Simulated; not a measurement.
CSnHCl as a chair-type functionalised monolayer was relaxed with 5 functionals, cell and atoms free, the symmetry of the start kept (meshes: PBE 12×12×1, r2SCAN 12×12×1, PBEsol 12×12×1, LDA 12×12×1, HSE06 6×6×1). The cell comes from a prototype generator: it can be a known phase or a hypothetical one. Spin polarisation is off.

The PBE result:
```
C Sn H Cl
1.0
     3.65180    0.00000    0.00000
    -1.82590    3.16255    0.00000
     0.00000    0.00000   31.87893
C Sn H Cl
1 1 1 1
Direct
  0.33333 0.66667 0.32331
  0.66667 0.33333 0.30331
  0.33333 0.66667 0.35798
  0.66667 0.33333 0.23051
```
Periodic in the plane only; c spans the vacuum.

The sheet's in-plane cell has a = 3.652 Å, b = 3.652 Å (γ = 120.0°), and its outermost atoms lie 4.06 Å apart along the normal. C is surrounded by 1 H at 1.11 Å and 3 Sn at 2.20 Å; Sn is surrounded by 3 C at 2.20 Å and 1 Cl at 2.32 Å; H is surrounded by 1 C at 1.11 Å; Cl is surrounded by 1 Sn at 2.32 Å.

**Question.** How does the cell change with PBEsol?

**Answer.** a = 3.604 Å; the area differs by -2.6 % from PBE's. C is surrounded by 1 H at 1.11 Å and 3 Sn at 2.18 Å; Sn is surrounded by 3 C at 2.18 Å and 1 Cl at 2.30 Å; H is surrounded by 1 C at 1.11 Å (further sites aren't listed).

**Question.** What lattice does r2SCAN give?

**Answer.** a = 3.617 Å; the area differs by -1.9 % from PBE's. Around C lie 1 H at 1.10 Å and 3 Sn at 2.18 Å; around Sn lie 3 C at 2.18 Å and 1 Cl at 2.30 Å; around H lie 1 C at 1.10 Å (further sites aren't listed).

**Question.** Held at the r2SCAN cell, what mean stress do LDA and PBE find, and does its sign point to their own minimum?

**Answer.** Yes. LDA -1.73 N/m, and its relaxed area is -2.8 % from r2SCAN's; PBE +1.14 N/m, and its relaxed area is +1.9 % from r2SCAN's. Compression counts positive, so a positive stress asks for a larger cell.

Wall times with 4 atoms in the input: LDA single point, 6.1 s; PBE band structure, 8.2 s; LDA relaxation, 20 s; PBEsol relaxation, 21 s; PBE relaxation, 24 s; r2SCAN relaxation, 42 s; HSE06 relaxation, 5.8 min. They ran on 4 threads of Arm Neoverse V2. Launch command: `dft run input.yaml --threads 4 --pin off --max-ram 5529MiB --backend cpu --events-out ev --progress --plain --runs-dir out`. This isn't a like-for-like benchmark. The hosts were shared, and the program was a development build.
